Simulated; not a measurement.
Input, command and steps of a relaxation.

```yaml
crystal:
  lattice:
    - [0.0016135551, 0.0002019509, -7.599744204]
    - [4.6612830386, 7.9785335175, -0.001211941]
    - [4.6592896039, -7.9773826074, -0.0007801024]
  atoms:
    - { symbol: Mg, position: [0.9945395409, 0.6654066907, 0.8323980658] }
    - { symbol: Mg, position: [0.4983562706, 0.3338917967, 0.6672218672] }
    - { symbol: Mg, position: [0.4987429826, 0.8313911899, 0.667094675] }
    - { symbol: Mg, position: [0.4976795308, 0.8313669185, 0.1641087981] }
    - { symbol: Cd, position: [0.9971780727, 0.1660501425, 0.3344494662] }
    - { symbol: Cd, position: [0.9987232193, 0.1638597348, 0.8295452166] }
    - { symbol: Cd, position: [0.9980499901, 0.6694623876, 0.333232309] }
    - { symbol: Cd, position: [0.5013334304, 0.3320858006, 0.1662906836] }
    - { symbol: Te, position: [0.6197561027, 0.1622518688, 0.3361588293] }
    - { symbol: Te, position: [0.6206326581, 0.1624645133, 0.8288409733] }
    - { symbol: Te, position: [0.6199136319, 0.669577194, 0.3354011241] }
    - { symbol: Te, position: [0.622827227, 0.6645092055, 0.8336006134] }
    - { symbol: Te, position: [0.1267861256, 0.3381083842, 0.6678376931] }
    - { symbol: Te, position: [0.1232516221, 0.3338928959, 0.1651706577] }
    - { symbol: Te, position: [0.126789258, 0.8298369233, 0.6674575483] }
    - { symbol: Te, position: [0.1258747443, 0.8322188055, 0.1600155199] }
  symmetry: { detect: false }
basis:
  ecutwfc: 420
kpoints:
  mp_grid: { grid: [3, 2, 2] }
hamiltonian:
  xc: pbe
scf:
  occupations: { method: gaussian, width: 0.1 }
  lower_state_search: "off"
output:
  forces: true
  stress: true
  eigenvalues: true
relax:
  adjacent_minimum: "off"
  f_tol: 0.04
  max_steps: 25
  cell: { stress_tol: 0.3 }
```

```bash
dft run input.yaml --threads 4 --pin off --max-ram 9216MiB --backend cpu --events-out ev --progress --plain --runs-dir out
```

The calculation used DFT PBE, scalar-relativistic, plane waves, PAW.

Of 3 frames 3 are shown, positions in Å and forces in eV/Å; the SCF threshold varies from step to step. Steps run on the plane waves of an earlier cell, with a Pulay correction in the pressure. The basis is chosen afresh for the last frame, the zero of the energies, and at times for earlier ones too; energy and pressure step there, also at an unchanged geometry.

```xyz
16
Lattice="0.0016 0.0002 -7.5997 4.6613 7.9785 -0.0012 4.6593 -7.9774 -0.0008" Properties=species:S:1:pos:R:3:forces:R:3 pbc="T T T" step=1 free_energy_over_end_meV_per_atom=0.42 pressure_GPa=0.12
Mg    6.9816   -1.3312   -7.5597    0.0043   -0.0037    0.0067
Mg    4.6659   -2.6586   -3.7883    0.0027    0.0019   -0.0093
Mg    6.9843    1.3117   -3.7918   -0.0061   -0.0005   -0.0073
Mg    4.6407    5.3240   -3.7834   -0.0005   -0.0012   -0.0063
Cd    2.3339   -1.3430   -7.5788   -0.0036    0.0234    0.0228
Cd    4.6305   -5.3100   -7.5909    0.0239   -0.0260    0.0358
Cd    4.6748    2.6832   -7.5860   -0.0197   -0.0269    0.0335
Cd    2.3236    1.3231   -3.8105    0.0007    0.0073    0.0379
Te    2.3236   -1.3870   -4.7104    0.0008   -0.0036   -0.0138
Te    4.6201   -5.3156   -4.7175   -0.0051   -0.0056   -0.0134
Te    4.6848    2.6667   -4.7123    0.0108   -0.0070   -0.0202
Te    6.9825   -1.3480   -4.7348   -0.0013    0.0086   -0.0125
Te    4.6879   -2.6300   -0.9645    0.0027    0.0139   -0.0121
Te    2.3261    1.3464   -0.9372   -0.0004    0.0049   -0.0020
Te    6.9782    1.2963   -0.9651   -0.0015    0.0146   -0.0131
Te    4.6250    5.3634   -0.9577   -0.0077   -0.0001   -0.0265
16
Lattice="0.0002 -0.0002 -7.5674 4.6597 8.0592 0.0001 4.6590 -8.0588 -0.0003" Properties=species:S:1:pos:R:3:forces:R:3 pbc="T T T" step=2 free_energy_over_end_meV_per_atom=0.02 pressure_GPa=-0.07
Mg    6.9834   -1.3368   -7.5480   -0.0032   -0.0009   -0.0232
Mg    4.6679   -2.6885   -3.7860   -0.0017    0.0017    0.0089
Mg    6.9807    1.3175   -3.7853    0.0049    0.0011    0.0110
Mg    4.6359    5.3693   -3.7903    0.0031    0.0081    0.0027
Cd    2.3243   -1.3484   -7.5459   -0.0024   -0.0252   -0.0113
Cd    4.6367   -5.3610   -7.5441   -0.0138    0.0219   -0.0076
Cd    4.6662    2.7055   -7.5469    0.0147    0.0092   -0.0107
Cd    2.3238    1.3319   -3.7739   -0.0030   -0.0029   -0.0010
Te    2.3232   -1.3901   -4.6834   -0.0048    0.0048    0.0060
Te    4.6220   -5.3685   -4.6801    0.0031    0.0095   -0.0015
Te    4.6824    2.6904   -4.6847   -0.0056    0.0121    0.0079
Te    6.9805   -1.3514   -4.7253    0.0043   -0.0054    0.0148
Te    4.6838   -2.6600   -0.9582   -0.0019   -0.0130    0.0051
Te    2.3231    1.3543   -0.9101   -0.0005   -0.0086   -0.0219
Te    6.9801    1.3167   -0.9575    0.0009   -0.0102   -0.0006
Te    4.6222    5.4011   -0.9648    0.0057   -0.0021    0.0216
16
Lattice="0.0002 -0.0002 -7.5674 4.6597 8.0592 0.0001 4.6590 -8.0588 -0.0003" Properties=species:S:1:pos:R:3:forces:R:3 pbc="T T T" step=3 free_energy_over_end_meV_per_atom=0.00 pressure_GPa=-0.07
Mg    6.9834   -1.3368   -7.5480   -0.0032   -0.0009   -0.0232
Mg    4.6679   -2.6885   -3.7860   -0.0017    0.0017    0.0088
Mg    6.9807    1.3175   -3.7853    0.0049    0.0011    0.0110
Mg    4.6359    5.3693   -3.7903    0.0031    0.0081    0.0027
Cd    2.3243   -1.3484   -7.5459   -0.0024   -0.0251   -0.0114
Cd    4.6367   -5.3610   -7.5441   -0.0138    0.0219   -0.0077
Cd    4.6662    2.7055   -7.5469    0.0147    0.0092   -0.0107
Cd    2.3238    1.3319   -3.7739   -0.0030   -0.0029   -0.0010
Te    2.3232   -1.3901   -4.6834   -0.0048    0.0048    0.0061
Te    4.6220   -5.3685   -4.6801    0.0031    0.0095   -0.0015
Te    4.6824    2.6904   -4.6847   -0.0056    0.0122    0.0080
Te    6.9805   -1.3514   -4.7253    0.0043   -0.0054    0.0148
Te    4.6838   -2.6600   -0.9582   -0.0019   -0.0131    0.0051
Te    2.3231    1.3543   -0.9101   -0.0005   -0.0086   -0.0219
Te    6.9801    1.3167   -0.9575    0.0009   -0.0103   -0.0006
Te    4.6222    5.4011   -0.9648    0.0057   -0.0022    0.0216
```

Time: 67 s on 4 threads of Arm Neoverse V2, with other jobs on the host, peak memory 2 GiB.

The k mesh is coarse.